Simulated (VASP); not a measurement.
# TiO₂: phonons on a machine-learned force field

TiO₂, P4_2/mnm (no. 136), 6 atoms in the cell. PBE, phonons by finite differences on a machine-learned force field; PAW potentials Ti, O (PBE set).

Atoms in the training cell: 24; Temperature the field is meant for (K): 300.

## Input

INCAR.step1:
```
SYSTEM = TiO2
ML_LMLFF = .TRUE.       
ML_MODE  = run          
LWAVE    = .FALSE.        ! write WAVECAR
LCHARG   = .FALSE.        ! write CHGCAR
IBRION   = 2              ! ionic algorithm
ISIF     = 3              ! what is computed and relaxed
NSW      = 300            ! ionic steps
EDIFFG   = -1E-4          ! ionic threshold
```

INCAR.step2:
```
SYSTEM = TiO2
ML_LMLFF = .TRUE.       
ML_MODE  = run          
LWAVE    = .FALSE.        ! write WAVECAR
LCHARG   = .FALSE.        ! write CHGCAR
IBRION   = 6              ! ionic algorithm
NFREE    = 4            
POTIM    = 0.015          ! step
NSW      = 1              ! ionic steps
ISIF     = 2              ! what is computed and relaxed
LPHON_DISPERSION= .TRUE.       
PHON_NWRITE= -3            
```

KPOINTS:
```
k-points
0
Gamma
  1 1 1
```

QPOINTS:
```
path GXMGZRAZ,XR,MA
10
line-mode
reciprocal
 0.0000000000  0.0000000000  0.0000000000  G
 0.0000000000  0.5000000000  0.0000000000  X

 0.0000000000  0.5000000000  0.0000000000  X
 0.5000000000  0.5000000000  0.0000000000  M

 0.5000000000  0.5000000000  0.0000000000  M
 0.0000000000  0.0000000000  0.0000000000  G

 0.0000000000  0.0000000000  0.0000000000  G
 0.0000000000  0.0000000000  0.5000000000  Z

 0.0000000000  0.0000000000  0.5000000000  Z
 0.0000000000  0.5000000000  0.5000000000  R

 0.0000000000  0.5000000000  0.5000000000  R
 0.5000000000  0.5000000000  0.5000000000  A

 0.5000000000  0.5000000000  0.5000000000  A
 0.0000000000  0.0000000000  0.5000000000  Z

 0.0000000000  0.5000000000  0.0000000000  X
 0.0000000000  0.5000000000  0.5000000000  R

 0.5000000000  0.5000000000  0.0000000000  M
 0.5000000000  0.5000000000  0.5000000000  A
```

POSCAR.step1:
```
TiO2
1.0
    4.5998373239      0.0000000000      0.0000000000
    0.0000000000      4.5998373239      0.0000000000
    0.0000000000      0.0000000000      2.9592135600
Ti O
2 4
Direct
    0.0000000000      0.0000000000      0.5000000000
    0.5000000000      0.5000000000      0.0000000000
    0.3043213200      0.3043213200      0.5000000000
    0.1956786800      0.8043213200      0.0000000000
    0.8043213200      0.1956786800      0.0000000000
    0.6956786800      0.6956786800      0.5000000000
```

POSCAR.step2:
```
TiO2
1.0
   18.3993492956      0.0000000000      0.0000000000
    0.0000000000     18.3993492956      0.0000000000
    0.0000000000      0.0000000000     17.7552813600
Ti O
192 384
Direct
    0.0000000000      0.0000000000      0.0833333333
    0.0000000000      0.0000000000      0.2500000000
    0.0000000000      0.0000000000      0.4166666667
    0.0000000000      0.0000000000      0.5833333333
    0.0000000000      0.0000000000      0.7500000000
    0.0000000000      0.0000000000      0.9166666667
    0.0000000000      0.2500000000      0.0833333333
    0.0000000000      0.2500000000      0.2500000000
    0.0000000000      0.2500000000      0.4166666667
    0.0000000000      0.2500000000      0.5833333333
    0.0000000000      0.2500000000      0.7500000000
    0.0000000000      0.2500000000      0.9166666667
    0.0000000000      0.5000000000      0.0833333333
    0.0000000000      0.5000000000      0.2500000000
    0.0000000000      0.5000000000      0.4166666667
    0.0000000000      0.5000000000      0.5833333333
    0.0000000000      0.5000000000      0.7500000000
    0.0000000000      0.5000000000      0.9166666667
    0.0000000000      0.7500000000      0.0833333333
    0.0000000000      0.7500000000      0.2500000000
    0.0000000000      0.7500000000      0.4166666667
    0.0000000000      0.7500000000      0.5833333333
    0.0000000000      0.7500000000      0.7500000000
    0.0000000000      0.7500000000      0.9166666667
    0.2500000000      0.0000000000      0.0833333333
    0.2500000000      0.0000000000      0.2500000000
    0.2500000000      0.0000000000      0.4166666667
    0.2500000000      0.0000000000      0.5833333333
    0.2500000000      0.0000000000      0.7500000000
    0.2500000000      0.0000000000      0.9166666667
    0.2500000000      0.2500000000      0.0833333333
    0.2500000000      0.2500000000      0.2500000000
    0.2500000000      0.2500000000      0.4166666667
    0.2500000000      0.2500000000      0.5833333333
    0.2500000000      0.2500000000      0.7500000000
    0.2500000000      0.2500000000      0.9166666667
    0.2500000000      0.5000000000      0.0833333333
    0.2500000000      0.5000000000      0.2500000000
    0.2500000000      0.5000000000      0.4166666667
    0.2500000000      0.5000000000      0.5833333333
    0.2500000000      0.5000000000      0.7500000000
    0.2500000000      0.5000000000      0.9166666667
    0.2500000000      0.7500000000      0.0833333333
    0.2500000000      0.7500000000      0.2500000000
    0.2500000000      0.7500000000      0.4166666667
    0.2500000000      0.7500000000      0.5833333333
    0.2500000000      0.7500000000      0.7500000000
    0.2500000000      0.7500000000      0.9166666667
    0.5000000000      0.0000000000      0.0833333333
    0.5000000000      0.0000000000      0.2500000000
    0.5000000000      0.0000000000      0.4166666667
    0.5000000000      0.0000000000      0.5833333333
    0.5000000000      0.0000000000      0.7500000000
    0.5000000000      0.0000000000      0.9166666667
    0.5000000000      0.2500000000      0.0833333333
    0.5000000000      0.2500000000      0.2500000000
    0.5000000000      0.2500000000      0.4166666667
    0.5000000000      0.2500000000      0.5833333333
    0.5000000000      0.2500000000      0.7500000000
    0.5000000000      0.2500000000      0.9166666667
    0.5000000000      0.5000000000      0.0833333333
    0.5000000000      0.5000000000      0.2500000000
    0.5000000000      0.5000000000      0.4166666667
    0.5000000000      0.5000000000      0.5833333333
    0.5000000000      0.5000000000      0.7500000000
    0.5000000000      0.5000000000      0.9166666667
    0.5000000000      0.7500000000      0.0833333333
    0.5000000000      0.7500000000      0.2500000000
    0.5000000000      0.7500000000      0.4166666667
[... 455 lines left out ...]
    0.4239196700      0.9239196700      0.4166666667
    0.4239196700      0.9239196700      0.5833333333
    0.4239196700      0.9239196700      0.7500000000
    0.4239196700      0.9239196700      0.9166666667
    0.6739196700      0.1739196700      0.0833333333
    0.6739196700      0.1739196700      0.2500000000
    0.6739196700      0.1739196700      0.4166666667
    0.6739196700      0.1739196700      0.5833333333
    0.6739196700      0.1739196700      0.7500000000
    0.6739196700      0.1739196700      0.9166666667
    0.6739196700      0.4239196700      0.0833333333
    0.6739196700      0.4239196700      0.2500000000
    0.6739196700      0.4239196700      0.4166666667
    0.6739196700      0.4239196700      0.5833333333
    0.6739196700      0.4239196700      0.7500000000
    0.6739196700      0.4239196700      0.9166666667
    0.6739196700      0.6739196700      0.0833333333
    0.6739196700      0.6739196700      0.2500000000
    0.6739196700      0.6739196700      0.4166666667
    0.6739196700      0.6739196700      0.5833333333
    0.6739196700      0.6739196700      0.7500000000
    0.6739196700      0.6739196700      0.9166666667
    0.6739196700      0.9239196700      0.0833333333
    0.6739196700      0.9239196700      0.2500000000
    0.6739196700      0.9239196700      0.4166666667
    0.6739196700      0.9239196700      0.5833333333
    0.6739196700      0.9239196700      0.7500000000
    0.6739196700      0.9239196700      0.9166666667
    0.9239196700      0.1739196700      0.0833333333
    0.9239196700      0.1739196700      0.2500000000
    0.9239196700      0.1739196700      0.4166666667
    0.9239196700      0.1739196700      0.5833333333
    0.9239196700      0.1739196700      0.7500000000
    0.9239196700      0.1739196700      0.9166666667
    0.9239196700      0.4239196700      0.0833333333
    0.9239196700      0.4239196700      0.2500000000
    0.9239196700      0.4239196700      0.4166666667
    0.9239196700      0.4239196700      0.5833333333
    0.9239196700      0.4239196700      0.7500000000
    0.9239196700      0.4239196700      0.9166666667
    0.9239196700      0.6739196700      0.0833333333
    0.9239196700      0.6739196700      0.2500000000
    0.9239196700      0.6739196700      0.4166666667
    0.9239196700      0.6739196700      0.5833333333
    0.9239196700      0.6739196700      0.7500000000
    0.9239196700      0.6739196700      0.9166666667
    0.9239196700      0.9239196700      0.0833333333
    0.9239196700      0.9239196700      0.2500000000
    0.9239196700      0.9239196700      0.4166666667
    0.9239196700      0.9239196700      0.5833333333
    0.9239196700      0.9239196700      0.7500000000
    0.9239196700      0.9239196700      0.9166666667
```

Commands (each step's output is kept before the next begins):
```
cat potpaw_PBE.64/Ti/POTCAR potpaw_PBE.64/O/POTCAR > POTCAR
cp ../ML_FF.fit ML_FF
cp INCAR.step1 INCAR
cp POSCAR.step1 POSCAR
mpirun -np 1 vasp_gam > vasp.out
cp INCAR.step2 INCAR
cp POSCAR.step2 POSCAR
mpirun -np 8 vasp_gam > vasp.out
```

## Result

- Highest frequency (cm⁻¹): 824
- Lowest frequency, negative if imaginary (cm⁻¹): 0.0
- Atoms in the supercell: 576

Frequencies at the named points (cm⁻¹):

| Point | Frequencies |
|---|---|
| G | -0, -0, 0, 107, 142, 204, 204, 256, 383, 383, 414, 416, 468, 468, 511, 511, 614, 824 |
| X | 124, 124, 181, 181, 255, 255, 314, 314, 339, 339, 375, 375, 471, 471, 543, 543, 751, 751 |
| M | 89, 89, 124, 124, 250, 250, 296, 296, 351, 351, 353, 353, 469, 469, 544, 544, 792, 792 |
| Z | 132, 132, 251, 251, 285, 285, 311, 311, 415, 415, 468, 468, 491, 491, 550, 550, 725, 725 |
| R | 139, 139, 189, 189, 244, 244, 300, 300, 433, 433, 489, 489, 523, 523, 573, 573, 691, 691 |
| A | 112, 112, 218, 218, 263, 263, 263, 263, 468, 468, 471, 471, 486, 486, 496, 496, 729, 729 |

Limits: The field has no long-range dipole term, so there is no LO-TO splitting; the phonons are those of the given lattice: the second step repeats it, not the cell that the first step relaxed.

VASP 6.6.1 took 39 s on 8 cores (Intel Xeon 6975P-C (Granite Rapids)), a shared host.
